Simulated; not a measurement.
**Structure search for Bi₂TeO₃**

These are results of an electronic-structure code, DFT PBE, scalar-relativistic, plane waves, PAW, not measurements. Settings: cutoff 420 eV, Γ-centred meshes spaced at most about 0.3 Å⁻¹, and about 0.25 Å⁻¹ or finer for metals (2π included), Gaussian smearing. No spin polarisation.

Energies over the elements count from the elements' standard structures at the same level (O₂ as a molecule), with no fitted energy shifts.

Temperature and zero-point effects are left out. Larger cells and other orderings weren't all tried, so the list isn't exhaustive. No dispersion correction is applied, so the spacing and binding between layers, chains or molecules are poorly described (P-3m1, P-62m), and this can change margins and order among such cells. Spin–orbit coupling, which can matter for Bi and Te, is left out. Kohn–Sham gaps at this level usually fall short of measured ones. The missing spin–orbit coupling can work the other way here. The reference form of Te is held partly by dispersion forces, which this level lacks.

Invented guesses were relaxed alike, and ends that match in structure were merged. ΔE counts from the first row. Coordination counts O or Te atoms around Bi (for each partner element, those within 1.25 times its shortest distance or 1.15 times the sum of covalent radii, where it is the nearest in units of that sum or under 1.3; a plus sign parts groups by distance over the sum of covalent radii; the shortest distance is added where it exceeds 1.18 times the sum of covalent radii; a slash parts the counts of unlike sites). The ends were matched against large subsets of the Crystallography Open Database and the Materials Project, so a missing match doesn't prove that a structure is unreported.

```tsv
#	reached from	type and space group	atoms	Å³/atom	coordination	ΔE (meV/atom)	gap on mesh (eV)	in databases
1	In3SbTe2 type (P-3m1)	P-3m1 (No. 164)	6	24.3	Bi 3+3	0	0.00	no match
2	SmCo3B2 type (P6/mmm)	P6/mmm (No. 191)	6	18.4	Bi 9	80	0.00	no match
3	Zr2CuSb3 type (P-4m2)	P-4m2 (No. 115)	6	17.9	Bi 7	106	0.00	no match
4	random cell	P-62m (No. 189)	6	53.2	Bi 4	420	0.98	no match
5	random cell	P4/mmm (No. 123)	6	19.4	Bi 2/2+8 from 3.0 Å	903	0.00	no match
```

The lowest: Space group P-3m1 (No. 164), trigonal, a = 3.567 Å, c = 13.258 Å. Bi is surrounded by 3 O at 2.27 Å and 3 O at 2.63 Å; around Te lie 6 Te at 3.57 Å; O on a site of symmetry -3m is surrounded by 6 Bi at 2.63 Å; O on a site of symmetry 3m is surrounded by 3 Bi at 2.27 Å. Its energy over the elements is −0.66 eV/atom. It lies below the elements, which doesn't yet make it stable against other compounds or structures. An observed structure of this formula, if there is one, may be missing.

```
Bi Te O
1.0
     3.56679    0.00000    0.00000
    -1.78339    3.08893    0.00000
     0.00000    0.00000   13.25797
Bi Te O
2 1 3
Cartesian
  0.0000 2.0593 8.2671
  1.7834 1.0296 4.9909
  0.0000 0.0000 0.0000
  0.0000 0.0000 6.6290
  0.0000 2.0593 4.0305
  1.7834 1.0296 9.2275
```

The second: Space group P6/mmm (No. 191), hexagonal, a = 6.280 Å, c = 3.228 Å. Bi has 6 O at 2.43 Å, 2 Bi at 3.23 Å, 3 Bi at 3.63 Å and 3 Te at 3.63 Å; Te has 2 Te at 3.23 Å, 12 O at 3.53 Å and 6 Bi at 3.63 Å; around O lie 4 Bi at 2.43 Å, 6 O at 3.14–3.23 Å and 4 Te at 3.53 Å. Counting O or Te atoms around Bi, the first has Bi 3+3 and the second has Bi 9. Cells relaxed within their symmetry can be saddle points. Some candidate types were left out of the draw beforehand, so a known form may be missing.
